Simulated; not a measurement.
# Zr₇B under compression: one row to predict

The cell was found from a proposed guess, not taken from experiment.

Method: DFT PBE, scalar-relativistic, plane waves, PAW. The final run on the 8-atom cell used 420 eV, a Γ-centred 12×12×2 mesh, 0.10 eV smearing and no spin polarisation.

```
Zr B
1.0
     3.30602    0.00000    0.00000
    -1.65301    2.86309    0.00000
     0.00000    0.00000   18.32633
Zr B
7 1
Cartesian
  1.6530 0.9544 16.9666
  0.0000 1.9087 1.3597
  1.6530 0.9544 4.1031
  0.0000 1.9087 6.6046
  0.0000 1.9087 14.2232
  1.6530 0.9544 11.7217
  0.0000 0.0000 9.1632
  0.0000 0.0000 0.0000
```

The cell was set to several volumes, with shape and atoms relaxed at each where symmetry leaves them free. Pressure is positive in compression, and energies count from the lowest row. No row has a gap on its mesh.

```csv
row,V (Å³/atom),P (GPa),ΔE (meV/atom)
1,19.081,14.18,104.5
2,19.732,?,?
3,20.382,6.11,23.7
4,21.033,2.82,5.6
5,21.683,-0.02,0.0
6,22.334,-2.54,5.3
7,22.984,-4.72,20.2
8,23.852,-7.17,52.8
```

Question: Find B = −V·ΔP/ΔV from rows 4 and 6 and from rows 1 and 3, and from the two its slope B′ and its value B0 at zero pressure.

Answer: Rows 4 and 6 give −(21.033 + 22.334)/2 × (-2.54 − (2.82))/(22.334 − 21.033) = 89.3 GPa at a mean pressure of 0.14 GPa. Rows 1 and 3 give −(19.081 + 20.382)/2 × (6.11 − (14.18))/(20.382 − 19.081) = 122.4 GPa at a mean pressure of 10.14 GPa. So B′ = (122.4 − 89.3)/(10.14 − (0.14)) = 3.31 and B0 = 89.3 − 3.31 × (0.14) = 88.8 GPa. A third-order Birch–Murnaghan fit to all the energies gives B0 = 89.4 GPa and B′ = 3.4.

Question: Estimate the pressure and energy of row 2.

Answer: From row 5, V0 = 21.683 × (1 + (-0.02)/88.8) = 21.678 Å³/atom. Murnaghan's form P = (B0/B′)·[(V0/V)^B′ − 1] gives (88.8/3.31) × [(21.678/19.732)^3.31 − 1] = 9.80 GPa; the computed pressure is 9.87 GPa, so the estimate is off by -0.07 GPa. The work of compression from row 3, with the mean of the two pressures, gives ΔE = 23.7 + (9.80 + 6.11)/2 × (20.382 − 19.732)/160.2 × 1000 = 56.0 meV/atom (1 eV/Å³ = 160.2 GPa); the computed value is 56.0 meV/atom.

All volumes keep the k mesh of the relaxed cell. A later test with randomly moved atoms came back to the same energy, though modes that don't fit the test's cell weren't probed.

Wall-clock times with 8 atoms in the input, where recorded: PBE cell relaxation (2 runs), 27 to 95 s each; PBE fixed-volume relaxation (7 runs), 88 s to 2.5 min each. They ran on one thread of Intel Xeon at 2.7 GHz. Launch command: `dft run input.yaml --threads 1 --pin off --max-ram 2560MiB --backend cpu --events-out ev --progress --plain --runs-dir out`. The times give a sense of scale, and aren't a controlled comparison. The hosts were shared with other jobs. The program was a development build.
